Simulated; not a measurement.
Theory: DFT PBE, scalar-relativistic, plane waves, PAW. All cells share a 420 eV cutoff and Γ-centred k meshes spaced at most about 0.3 Å⁻¹ (about 0.25 or finer for metals, 2π included). No spin polarisation.

Temperature and zero-point effects are left out.

**Question.** Order these relaxed structures of Ge3P5 by energy, lowest first, with the energy over the lowest of them.
A.

Space group I4/mmm (No. 139). a = 5.125 Å, b = 5.125 Å, c = 10.254 Å, α = 90.00°, β = 90.00°, γ = 90.00°
```tsv
atom	site	symmetry	x	y	z
Ge	4e	4mm	0.0000	0.0000	0.2444
Ge	2b	4/mmm	0.5000	0.5000	0.0000
P	4d	-4m2	0.0000	0.5000	0.2500
P	2a	4/mmm	0.0000	0.0000	0.0000
P	4c	mmm.	0.0000	0.5000	0.0000
```

B.

Space group R3m:H (No. 160). a = 7.215 Å, b = 7.215 Å, c = 9.493 Å, α = 90.00°, β = 90.00°, γ = 120.00°
```tsv
atom	site	symmetry	x	y	z
Ge	9b	.m	0.6728	0.8364	0.0987
P	9b	.m	0.5099	0.0198	0.2291
P	3a	3m	0.3333	0.6667	0.9038
P	3a	3m	0.3333	0.6667	0.4462
```

**Answer.** B (0 meV/atom), A (102 meV/atom). Counting P atoms around Ge (those within 1.25 times the shortest such distance or 1.15 times the sum of covalent radii, 1.27 where that leaves under three; a plus sign parts nearer from farther groups; a slash parts the counts of unlike sites): B has Ge 3+3; A has Ge 4/5. B holds P–P units of three or more atoms (shortest 2.25 Å); A holds Ge–Ge units of three or more atoms (shortest 2.62 Å). Both come from invented guesses. Even the lowest of the cells shown lies +0.05 eV/atom against the elements.

In R3m, I4/mmm an odd number of electrons in the primitive cell allows no gap without spin; a larger cell or a magnetic state could open one. Cells relaxed within their symmetry can be saddle points. Some candidate types were left out of the draw beforehand, so a known form may be missing.
